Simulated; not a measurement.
The cell is a free-standing 2H monolayer of CaBr₂; cell and atoms were relaxed with r2SCAN. In-plane lattice: a = 4.077 Å, b = 4.077 Å, γ = 120.0°; thickness between the outer nuclei 3.50 Å. Ca is surrounded by 6 Br at 2.93 Å; Br is surrounded by 3 Ca at 2.93 Å.

```yaml
crystal:
  lattice:
    - [4.07719, 0.00000, 0.00000]
    - [-2.03860, 3.53095, 0.00000]
    - [0.00000, 0.00000, 31.18656]
  atoms:
    - { symbol: Ca, position: [0.33333, 0.66667, 0.28859] }
    - { symbol: Br, position: [0.66667, 0.33333, 0.34474] }
    - { symbol: Br, position: [0.66667, 0.33333, 0.23243] }
```
Periodic in the plane only; c spans the vacuum.

The questions ask for values computed with an electronic-structure code on this geometry. (Calculated; non-magnetic; the phase may be known or hypothetical.)

Given (12×12×1 mesh): With PBE the gap is 4.23 eV and direct, at M.

Problem. How does the gap change from PBE to PBE+SOC (12×12×1)?

Solution. PBE+SOC gives an indirect gap of 4.12 eV, from Γ to M; the least direct gap is 4.18 eV at M. The gap differs by -0.11 eV from PBE's.

Problem. Estimate the gap with r2SCANh on 6×6×1.

Solution. The r2SCANh gap is indirect, 5.395 eV (M–K (0.25 of the way from M) to M), below the direct gap of 5.396 eV at M. Least and direct gap differ so little that the kind isn't settled. The gap differs by +1.17 eV from PBE's.

Problem. Order these levels by the gap that they give, smallest first.
A. LDA
B. r2SCAN
C. r2SCANh
D. PBE0
E. HSE06
F. PBE

Solution. A (4.03 eV), F (4.23 eV), B (4.68 eV), C (5.40 eV), E (5.47 eV), D (6.20 eV).

Only the levels marked +SOC include spin-orbit coupling.

Where an edge lies off the special points, it is a point of the mesh or the k point where a search put PBE's edge or least direct gap, reused for the other functionals, whose own edges may lie a little apart.

The meshes of the hybrids are coarse, so their gaps aren't converged to the digits shown.

Set aside, since their points miss a band edge that the other levels read or their mesh is too coarse: LC-ωPBE.

Run times: 9 timed runs behind this (inputs of 3 atoms) needed 6.2 to 54 s of wall time each (median 29 s), on 2 threads of AMD EPYC 7R13 (Zen 3), plus one NVIDIA H100 GPU for 6 of the runs. Among them: LDA single point, 6.2 s on 2 threads; PBE band structure, 8 s on 2 threads; r2SCANh single point, 29 s on one NVIDIA H100 GPU, with 2 threads; r2SCAN relaxation, 34 s on one NVIDIA H100 GPU, with 2 threads; HSE06 single point, 53 s on one NVIDIA H100 GPU, with 2 threads; PBE0 single point, 54 s on one NVIDIA H100 GPU, with 2 threads. The times give a sense of scale, and aren't a controlled comparison. The hosts were shared, and the program was a development build.
